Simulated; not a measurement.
Level of theory: DFT PBE, scalar-relativistic, plane waves, PAW. All cells share a 420 eV cutoff and Γ-centred k meshes spaced at most about 0.3 Å⁻¹ (about 0.25 or finer for metals, 2π included). Spin is collinear in cells that carry moments; the others ran without spin or lost their moments.

All energies are static (0 K, no zero-point motion).

Question: Order these relaxed structures of Na2V2Te3 by energy, lowest first, with the energy over the lowest of them.
A. (parallel moments up to 2.7 μB, with smaller opposite ones on Te) Space group P-6m2 (No. 187), hexagonal, a = 4.642 Å, c = 9.598 Å. Na is surrounded by 3 Te at 2.96 Å, 3 V at 3.29 Å and 3 Te at 3.29 Å; V on its first site has 3 Te at 2.68 Å, 2 Te at 3.16 Å and 6 Na at 3.29 Å; V on its second site has 6 Te at 3.14 Å; Te on a site of symmetry -6m2 is surrounded by 3 V at 2.68 Å and 6 Na at 3.29 Å; 1 more site not described.
B. (no moments) Space group P4/mmm (No. 123), tetragonal, a = 5.683 Å, c = 7.381 Å. Na is surrounded by 2 Te at 2.84 Å; V has 1 V at 1.75 Å and 5 Te at 2.82–2.97 Å; Te on a site of symmetry mmm has 4 V at 2.97 Å; around Te on a site of symmetry 4/mmm lie 2 V at 2.82 Å and 4 Na at 2.84 Å.

Answer: A (0 meV/atom), B (54 meV/atom). Counting Te atoms around Na and V (those within 1.25 times the shortest such distance or 1.15 times the sum of covalent radii; a plus sign parts nearer from farther groups; a slash parts the counts of unlike sites): A has Na 3+3, V 3+2/6; B has Na 2, V 5. Both come from invented guesses. The lowest form computed isn't among them: it has space group P-3m1 (No. 164), 29.1 Å³/atom and lies 40 meV/atom below the best shown.

Spin–orbit coupling, which can matter for Te, is left out. Another magnetic order may lie lower. Cells relaxed within their symmetry can be saddle points. Some types were kept out of the candidates beforehand, so the set may lack a known form.
